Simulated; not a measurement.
perovskite-structured CsPbCl3

**The experiment.** The Crystallography Open Database holds a cell as deposited of cubic CsPbCl3 (space group Pm-3m), temperature not stated (1981): a = 5.605 Å, 35.22 Å³/atom.

The computed numbers are results of PBE, scalar-relativistic (no spin polarisation) in a plane-wave PAW code at 420 eV, 6×6×6 k-mesh, Gaussian smearing of 0.05 eV; PAW files: the program's generated set soft_2.

```
Cs Pb Cl
1.0
     5.73568    0.00000    0.00000
     0.00000    5.73568    0.00000
     0.00000    0.00000    5.73568
Cs Pb Cl
1 1 3
Direct
  0.00000 0.00000 0.00000
  0.50000 0.50000 0.50000
  0.00000 0.50000 0.50000
  0.50000 0.50000 0.00000
  0.50000 0.00000 0.50000
```

The start was a prototype's sites filled with these elements; the Crystallography Open Database holds the compound in this structure. The ideal cubic cell shuts out tilts of the octahedra, which such structures often take.

The geometry was relaxed with PBE and stays fixed; the gap of the first row includes a band path, the others are on their meshes. A negative pressure means that the level wants a smaller cell.

```csv
level,k-mesh,gap (eV),P (GPa),rough cost (core-min)
PBE,6×6×6,2.21,0.0,–
LDA,6×6×6,2.01,-2.6,0.13
PBE with spin–orbit coupling,6×6×6,0.98,-0.1,1.1
HSE06,4×4×4,2.93,-0.3,2
```

**Question.** And under PBEsol (6×6×6): gap, pressure?

**Answer.** Gap 2.08 eV, pressure -1.3 GPa; cost about 8 core-seconds.

**Question.** Give the gap and the pressure for r²SCAN (6×6×6, 500 eV).

**Answer.** Gap 2.59 eV, pressure -0.8 GPa; cost of the order of 19 core-seconds.

**Reading the ladder.**

To first order a pressure P at this geometry moves the equilibrium volume by ΔV/V ≈ P/B0, with B0 = 22 GPa from PBE's equation of state: PBE with spin–orbit coupling −0.08/21.8 = −0.4 %, about 37.6 Å³/atom; r²SCAN −0.75/21.8 = −3.4 %, about 36.4 Å³/atom; PBEsol −1.34/21.8 = −6.1 %, about 35.4 Å³/atom; LDA −2.58/21.8 = −11.8 %, about 33.3 Å³/atom; HSE06 −0.35/21.8 = −1.6 %, about 37.1 Å³/atom (from 37.74). These are estimates, not relaxations, and those over 6 % overshoot where the cell shrinks, since it stiffens.

The database's cell has 35.22 Å³/atom; among these estimates PBEsol comes closest.

The pressures rise from LDA over PBEsol to PBE. The gradient terms favour an uneven density and so weaken the binding; PBEsol's are smaller than PBE's, and LDA has none.

Spin–orbit coupling narrows the gap on the mesh by 1.23 eV: it mixes and splits the levels near the band edges, and the outer parts move into the gap.

HSE06 widens the gap from 2.21 to 2.93 eV (meshes differ): its quarter of short-range exact exchange removes part of the self-interaction that holds occupied states too high in PBE.

**Comparison.** The computed cell (5.736 Å, 37.74 Å³/atom) differs from the database's by +7.2 % in volume, about +2.3 % in length. PBE usually overestimates volumes, but by less than this. The static lattice also lacks zero-point motion and thermal expansion, roughly 1.5 to 3.8 % in volume at 300 K (room temperature assumed) by Grüneisen's rule, γ·3k_BT/(B0·V0) with γ of 1 to 2.5, so its own overestimate is larger than the figure. Spin–orbit coupling, left out, also moves the volume of such heavy elements' compounds. The database's entry may also be off.

Semilocal functionals underestimate band gaps, commonly by a third or more.

The hybrid's mesh is coarser. The hybrid's pressure is less tightly converged. Pressures are a third of the stress tensor's trace; costs are rough, on shared cores (Arm Neoverse V2).
